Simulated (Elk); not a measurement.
**Turning relativity up and down in K (bcc type)**

```xyz
1
Lattice="-2.5242 2.5242 2.5242 2.5242 -2.5242 2.5242 2.5242 2.5242 -2.5242" Properties=species:S:1:pos:R:3 pbc="T T T"
K     0.0000    0.0000    0.0000
```

The cell is held at a set volume and isn't relaxed, so it needn't be at zero pressure.

All numbers are LDA results (with spin–orbit coupling) from Elk 11.2.3 (with local patches), with a Γ-centred 11×11×11 k mesh, Fermi–Dirac smearing of 0.082 eV, R·Kmax = 7.5, lmax = 8, sphere radii K 2.60 bohr, no spin polarisation. Methods: all-electron APW+lo with Dirac cores.

Elk's basis wasn't converged run by run.

The speed of light is multiplied by the factor in the first column at a fixed cell: 100 is the non-relativistic limit, and factors under 1 make relativity stronger than in nature. Core levels are depths below the Fermi level (valence top where gapped); d and s states are counted within 12 eV under the Fermi level.

```
c/c0  N(EF), interpolated DOS (states/eV/atom)  K 2s (eV)  K 2p splitting (eV)  filled s in the sphere (e)  sphere electrons − Z, K
 0.9                                      0.79      349.5                 3.57                        0.07                   -1.239
   1                                      0.79      348.8                 2.88                        0.07                   -1.239
   2                                      0.80      346.6                 0.72                        0.07                   -1.241
 100                                      0.80      345.9                 0.00                        0.07                   -1.241
```

Cost: 4 timed runs behind this took 23 to 24 s of wall time each, on one thread of Arm Neoverse V2. Launch command: `OMP_NUM_THREADS=1 elk`. The hosts were shared, so the times are rough.
